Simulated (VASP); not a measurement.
The system is Pd (an interface model).

```xyz
11
Lattice="2.7850 0.0000 0.0000 -1.3925 2.4118 0.0000 0.0000 0.0000 25.0804" Properties=species:S:1:pos:R:3 pbc="T T T"
Pd    0.0000    0.0000    0.0113
Pd    0.0000    1.6079    2.2995
Pd    1.3925    0.8039    4.5718
Pd    0.0000    0.0000    6.8473
Pd    0.0000    1.6079    9.1226
Pd    1.3925    0.8039   11.4002
Pd    0.0000    0.0000   13.6778
Pd    0.0000    1.6079   15.9531
Pd    1.3925    0.8039   18.2285
Pd    0.0000    0.0000   20.5008
Pd    0.0000    1.6079   22.7890
```

The cell was built by a generator and needn't be a form met in nature.

Base run:

```yaml
Program: VASP 6.6.1
Functional: PBE
Potentials_or_basis: VASP PAW PBE potentials, release 64 (Pd)
Cutoff: 520 eV
k_mesh: 28 × 28 × 5
Occupations: methfessel-paxton, width 0.1 eV
Spin: no spin polarisation
```

Its results: band gap on the k mesh none (metal or under the smearing width); pressure -0.2 GPa; largest force 0.010 eV/Å.

Task: After a change of settings the same cell gave: band gap on the k mesh none (metal or under the smearing width); pressure -0.8 GPa; largest force 0.039 eV/Å. Which change was it?
A. k mesh from 28 × 28 × 5 to 19 × 19 × 4; dispersion from none to D3(BJ)
B. k mesh from 28 × 28 × 5 to 19 × 19 × 4; occupations from methfessel-paxton, width 0.1 eV to gaussian, width 0.6 eV
C. k mesh from 28 × 28 × 5 to 6 × 6 × 1

Result: C.

Caveats: some runs use coarse meshes.

Not every run made on this cell is shown here.

Wall-clock times with 11 atoms in the input: PBE single point (4 runs), 34 s to 15 min each; PBE+D3(BJ) single point, 6.1 min; PBE single point with spin-orbit coupling, 18 min. They ran on 8 MPI ranks of AMD EPYC 9R45 (Zen 5). Launch command of the longest: `mpirun -np 8 vasp_ncl > vasp.out`. The times give a sense of scale, and aren't a controlled comparison. The hosts were shared, so the times are rough.
